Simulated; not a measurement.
TlPd: convergence with ecutrho ratio

Input of the first run (ecutrho ratio 4); the others differ in this setting and in those tied to it:

input.yaml

```yaml
crystal:
  lattice:
    - [0.0, 2.91333362, 2.91333362]
    - [2.91333362, 0.0, 2.91333362]
    - [2.91333362, 2.91333362, 0.0]
  atoms:
    - { symbol: Tl, position: [0.244876, 0.263518, 0.244387] }
    - { symbol: Pd, position: [0.006591, 0.002909, -0.002941] }
hamiltonian:
  xc: pbe
  pseudopotentials: { kind: nc }
kpoints:
  mp_grid: { grid: [6, 6, 6] }
scf:
  occupations: { method: gaussian, width: 0.1 }
output:
  forces: true
  stress: true
  eigenvalues: true
basis:
  ecutrho_ratio: 4
```

Potentials or basis: NC.

Run with:

```sh
$ dft run input.yaml --threads 2 --pin off --max-ram 5632MiB --backend cpu --events-out ev --progress --plain --runs-dir out
```

The cell isn't the ideal one: atoms moved at random, drawn with an rms of 0.05 Å.

The cell was built by a generator and needn't be a form met in nature.

Hardware: 2 threads of Intel(R) Xeon(R) 6975P-C (Granite Rapids) (shared host).

```tsv
ecutrho ratio	energy less the tightest run, at zero smearing (meV/atom)	SCF cycles	CPU time (s)	peak memory (GiB)
4	0.00	7	30	0.56
5	0.00	7	32	0.6
6	0.00	7	32	0.63
8	0.00	7	32	0.67
10	0.00	7	32	0.73
12	0.00	7	31	0.83
```

Against the tightest run, the energy stays within 1 meV/atom from 4 on. The tightest run that finished is the yardstick and may itself not be fully converged.

The run has no spin-orbit coupling, so splittings on Tl are missing.
